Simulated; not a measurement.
The elements of this relaxed trial crystal are hidden behind letters.

```
lattice vectors (Å)
   3.4558    0.0000    0.0000
  -1.7279    2.9928    0.0000
   0.0000    0.0000   11.3805
fractional positions
X 0.6667 0.3333 0.1042
X 0.6667 0.3333 0.5475
X 0.0000 0.0000 0.3262
X 0.0000 0.0000 0.7693
Z 0.0000 0.0000 0.9913
Q 0.6667 0.3333 0.2769
Q 0.6667 0.3333 0.7246
Q 0.0000 0.0000 0.5017
```

Level of theory: DFT PBE, scalar-relativistic, plane waves, PAW. Plane waves to 420 eV, a 12×12×4 mesh through Γ for the 8-atom cell and 0.10 eV Gaussian smearing; no spin polarisation.

```
Space group                                : P3m1 (No. 156)
Conventional cell                          : a = 3.456 Å, c = 11.380 Å
Volume per atom                            : 14.71 Å³
Density                                    : 5.48 g/cm³
Formation energy                           : −1.09 eV/atom
Gap on the 12×12×4 mesh of the 8-atom cell : 0 eV (a metal)
```

Energies are uncorrected and count from the elements' standard states at the same level.

Question: X is a d-block element of period 4, Z is a p-block element of period 4 and Q is a p-block element of period 2. Which elements are they?

Answer: X = Zn, Z = Se, Q = O, so the formula is Zn4SeO3. Density times volume gives a mean mass of 5.48 × 14.71/1.6605 = 48.5 u per atom, and this set has 48.6 u. Zn on its first site is surrounded by 1 O at 1.97 Å and 3 Se at 2.37 Å; Se is surrounded by 3 Zn at 2.37 Å and 1 Zn at 2.53 Å; O on its first site has 4 Zn at 1.97–2.07 Å; 5 more sites not described. Other sets within the hints have nearly the same mass, so mass alone doesn't settle it; this one was computed.

The zero gap may come from the functional, which often closes small gaps. A structure relaxed within its symmetry needn't be a true minimum. Another cell of the same search, in P6_3mc, lies 62 meV/atom lower, so this cell isn't the stable form at this level.

Wall times, where recorded: PBE single point (2 runs, 8 atoms), 44 to 45 s each; PBE cell relaxation (3 runs, 8 to 16 atoms), 37 s to 6.2 min each. They ran on one thread of Intel Xeon at 2.5 GHz (Skylake/Cascade Lake). Launch command: `dft run input.yaml --threads 1 --pin off --max-ram 2560MiB --backend cpu --events-out ev --progress --plain --runs-dir out`. This isn't a like-for-like benchmark. The hosts were shared, so the times are rough. The program was a development build.
